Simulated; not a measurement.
Trial structure of MoWS₄, not yet relaxed:

```cif
data_structure
_symmetry_space_group_name_H-M 'P 1'
_symmetry_Int_Tables_number 1
_cell_length_a 2.3963
_cell_length_b 2.3963
_cell_length_c 26.0913
_cell_angle_alpha 90.000
_cell_angle_beta 90.000
_cell_angle_gamma 120.000
_cell_volume 129.75
loop_
_atom_site_label
_atom_site_type_symbol
_atom_site_fract_x
_atom_site_fract_y
_atom_site_fract_z
_atom_site_occupancy
Mo1 Mo 0.00000 0.00000 0.50000 1
W1 W 0.00000 0.00000 0.00000 1
S1 S 0.33333 0.66667 0.04475 1
S2 S 0.33333 0.66667 0.54475 1
S3 S 0.33333 0.66667 0.45525 1
S4 S 0.33333 0.66667 0.95525 1
```

Level of theory: DFT PBE, scalar-relativistic, plane waves, PAW. Plane waves to 420 eV, a k mesh through Γ of 12×12×1 on the computed 6-atom cell and Gaussian smearing (0.10 eV); collinear spin from starting moments 1.0 0.0 0.0 0.0 0.0 0.0 μB.

Energies over the elements count from the elements' standard structures at the same level, with no fitted energy shifts.

Q: Estimate its pressure, forces and energy as it stands.

A: The pressure is 263.1 GPa (the mean over three directions, positive in compression), the largest force is 47.56 eV/Å, and the energy is +11.08 eV/atom against the elements. The shortest distance is 1.81 Å, so close that the PAW spheres overlap strongly and these values are rough.

Q: Is it a good guess?

A: A poor one: relaxing gains about 11.9 eV/atom in 30 ionic steps and ends at −0.862 eV/atom on the finer mesh. The symmetry stays P-6m2 (No. 187). The volume per atom grows by 6.0 %, from 21.6 to 22.9 Å³. The shortest distance goes from 1.81 Å (Mo–S and W–S) to 2.41 Å (Mo–S). The ratio c/a of the conventional cell changes by a factor of 0.45. Conventional cell: a = 3.187 Å, c = 15.633 Å. Mo has 6 S at 2.41 Å; W is surrounded by 6 S at 2.42 Å; around S on its first site lie 3 W at 2.42 Å; 1 more site not described.

The last run used a 12×12×2 mesh (in the run's order of axes) for its 6-atom cell and Gaussian smearing of 0.02 eV. Weakly bound directions are ill-defined at this level, which has no dispersion term. These runs have no spin–orbit coupling, which can matter for W. The reference form of S is held partly by dispersion forces, which this level lacks. The relaxation can't lower the symmetry of the start, and the grade says only how near the guess is to its own end. Symmetry constrained the relaxation, so the result can be a saddle point.

Wall time of the runs with 6 atoms in the input, where recorded: PBE single point, 18 s; PBE cell relaxation (2 runs), 19 s to 5.2 min each. They ran on one thread of Intel Xeon 6975P-C (Granite Rapids). Launch command: `dft run input.yaml --threads 1 --pin off --max-ram 2560MiB --backend cpu --events-out ev --progress --plain --runs-dir out`. The times give a sense of scale, and aren't a controlled comparison. The hosts were shared with other jobs. The program was a development build.
